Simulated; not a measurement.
A trial cell of HgPtSeF3, before relaxation:

```yaml
crystal:
  lattice:
    - [2.29406, -2.92040, 0.00000]
    - [2.29406, 2.92040, 0.00000]
    - [0.00000, 0.00000, 7.60683]
  atoms:
    - { symbol: Hg, position: [0.50000, 0.50000, 0.85389] }
    - { symbol: Pt, position: [0.00000, 0.00000, 0.68133] }
    - { symbol: Se, position: [0.00000, 0.00000, 0.02884] }
    - { symbol: F, position: [0.00000, 0.50000, 0.00745] }
    - { symbol: F, position: [0.50000, 0.00000, 0.00745] }
    - { symbol: F, position: [0.00000, 0.00000, 0.44922] }
```

The calculation used an electronic-structure code, DFT PBE, scalar-relativistic, plane waves, PAW. Cutoff 420 eV, Gaussian smearing, Γ-centred meshes. Cell and atoms relax first on a coarse mesh, the cell is then made exact in the group found at 0.06 to 0.08 Å, and last on a converged mesh; the steps can't lower the symmetry of their start. No spin polarisation.

A guess keeps its type if space group and coordination stay and the shape of the cell changes little (axis ratios within about 15 %, angles within 6°); the volume may change.

Question: Does this structure survive the relaxation?

Answer: It doesn't keep its type. The symmetry goes from Cmm2 (No. 35) to P4mm (No. 99). The volume per atom grows by 18.3 %, from 17.0 to 20.1 Å³. The shortest distance goes from 1.77 Å (Pt–F) to 1.98 Å (Pt–F). Counting neighbours within 15 % of an atom's shortest distance, the start has F 1/2, Hg 4, Pt 1, Se 4 and the end F 1/2, Hg 4, Pt 2, Se 5. In detail, at the end Hg is surrounded by 4 Pt at 2.88 Å; Pt is surrounded by 1 F at 1.98 Å, 1 Se at 2.27 Å and 4 Hg at 2.88 Å; Se has 4 F at 2.06 Å and 1 Pt at 2.27 Å; around F on a site of symmetry 2mm lie 2 Se at 2.06 Å; 1 more site not described.

```cif
data_structure
_symmetry_space_group_name_H-M 'P4mm'
_symmetry_Int_Tables_number 99
_cell_length_a 4.0612
_cell_length_b 4.0612
_cell_length_c 7.3108
_cell_angle_alpha 90.000
_cell_angle_beta 90.000
_cell_angle_gamma 90.000
_cell_volume 120.58
loop_
_atom_site_label
_atom_site_type_symbol
_atom_site_symmetry_multiplicity
_atom_site_Wyckoff_symbol
_atom_site_fract_x
_atom_site_fract_y
_atom_site_fract_z
_atom_site_occupancy
Hg1 Hg 1 b 0.50000 0.50000 0.69422 1
Pt1 Pt 1 a 0.00000 0.00000 0.71570 1
Se1 Se 1 a 0.00000 0.00000 0.02574 1
F1 F 2 c 0.00000 0.50000 0.07370 1
F2 F 1 a 0.00000 0.00000 0.44514 1
```

The zero of energy is the elements' standard structures at the same level (F₂ as a molecule); no fitted shifts are applied. The references include crystalline Hg.

Question: At what energy does it end?

Answer: −0.95 eV/atom.

The last run used an 8×8×4 mesh (in the run's order of axes) for its 6-atom cell and Gaussian smearing of 0.10 eV. The end has Cmm2 (No. 35) at a tolerance of 0.01 Å; the cell shown is made exact in the group found at 0.05 Å. No dispersion correction is applied, so the spacing and binding between layers, chains or molecules are poorly described. These runs have no spin–orbit coupling, which can matter for Hg and Pt. An odd number of electrons in the primitive cell allows no gap without spin; a larger cell or a magnetic state could open one. The reference form of Se is held partly by dispersion forces, which this level lacks. A later test with randomly moved atoms led to a structure 28 meV/atom lower, so this end is a saddle point or a shallow minimum. Another cell of the same search, in P1, lies 28 meV/atom lower, so this cell isn't the stable form at this level.

In counts of neighbours, a slash parts the counts of unlike sites.

Wall times with 6 atoms in the input, where recorded: PBE single point (2 runs), 56 to 58 s each on one thread; PBE cell relaxation (4 runs), 62 s to 4.6 min each on 1 to 4 threads. They ran on Arm Neoverse V1. Launch command of the longest: `dft run input.yaml --threads 1 --pin off --max-ram 2560MiB --backend cpu --events-out ev --progress --plain --runs-dir out`. This isn't a like-for-like benchmark. The hosts were shared, and the program was a development build.
